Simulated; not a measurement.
Method: DFT PBE, scalar-relativistic, plane waves, PAW. All cells share a 420 eV cutoff and Γ-centred k meshes spaced at most about 0.3 Å⁻¹ (about 0.25 or finer for metals, 2π included). No spin polarisation.

Each guess is relaxed in cell and atoms at zero pressure, on a coarse mesh first where it starts far from rest and then on a converged one. The steps can't lower the symmetry of the start, but it can rise. Energies are static (0 K, no zero-point motion).

Two unrelaxed guesses for Si₂Cl:

A.

```
Si Cl
1.0
     3.40768    0.00000    0.00000
    -1.70384    2.95114    0.00000
     0.00000    0.00000    5.56474
Si Cl
2 1
Direct
  0.33333 0.66667 0.00000
  0.66667 0.33333 0.50000
  0.33333 0.66667 0.37500
```

B.

```
Si Cl
1.0
    -1.77141    1.77141    4.33105
     1.77141   -1.77141    4.33105
     1.77141    1.77141   -4.33105
Si Cl
2 1
Direct
  0.33300 0.33300 0.00000
  0.66700 0.66700 0.00000
  0.00000 0.00000 0.00000
```

Task: Do they relax into the same structure? If not, which is lower?

Result: No. A ends lower, by 27 meV/atom. A: P3m1 at 18.7 Å³/atom → P3m1 at 25.2 Å³/atom; B: I4/mmm at 18.1 Å³/atom → I4/mmm at 21.1 Å³/atom. Counting Cl atoms around Si (those within 1.25 times the shortest such distance or 1.15 times the sum of covalent radii, 1.27 where that leaves under three; a plus sign parts nearer from farther groups; the shortest distance is added where it exceeds 1.18 times the sum of covalent radii; a slash parts the counts of unlike sites), the end of A has Si 1/3+3 from 4.0 Å and the end of B has Si 1. The end of A and the end of B both hold Si–Si nets. End of A. Conventional cell: a = 3.447 Å, c = 7.357 Å. Si on its first site is surrounded by 1 Cl at 2.06 Å and 3 Si at 2.43 Å; Si on its second site is surrounded by 3 Si at 2.43 Å; Cl has 1 Si at 2.06 Å. End of B. Conventional cell: a = 3.493 Å, c = 10.389 Å. Si is surrounded by 1 Cl at 2.39 Å and 4 Si at 2.51 Å; Cl has 2 Si at 2.39 Å.

Ends held by symmetry can be saddle points. Neither end is the lowest form computed: that has space group R-3m (No. 166) and lies 141 meV/atom below the better end. Even the lowest of the cells shown lies +0.05 eV/atom against the elements. The k mesh leaves some 4 meV/atom of noise in the energy of each metallic cell. Weakly bound directions are ill-defined at this level, which has no dispersion term (P3m1), and this can change margins and order among such cells. In P3m1, I4/mmm an odd number of electrons in the primitive cell allows no gap without spin; a larger cell or a magnetic state could open one. Some candidate types were left out of the draw beforehand, so a known form may be missing.
